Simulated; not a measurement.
# Equation of state of zirconium, omega (AlB2-type)

Level of theory: DFT, LDA (PW92), plane waves (420 eV) with PAW, scalar-relativistic. The PAW files were generated under PBE, with cores re-solved for the functional.

The cell is scaled uniformly from the relaxed one, with fractional coordinates and shape fixed. Energies are extrapolated to zero smearing, pressures are those at the given smearing. Magnetic state: spin not included.

| V (Å³/atom) | E − E₀ (meV/atom) | P (GPa) |
| --- | --- | --- |
| 18.990 | 124.0 | 17.07 |
| 19.853 | 51.2 | 10.31 |
| 20.717 | 11.7 | 4.69 |
| 21.580 | 0.0 | -0.01 |
| 22.443 | 11.5 | -3.93 |
| 23.306 | 42.3 | -7.21 |
| 24.169 | 89.4 | -9.95 |

(1) Fit a third-order Birch-Murnaghan equation.

## Answers

(1) V₀ = 21.56 Å³/atom, B₀ = 108 GPa, B₀′ = 3.5.

Timing: 7 timed runs behind this (inputs of 3 atoms) needed 1.2 to 3 s of wall time each (median 1.8 s), on 2 threads of Intel Xeon 6975P-C (Granite Rapids). The hosts were shared with other jobs. The program was a development build.
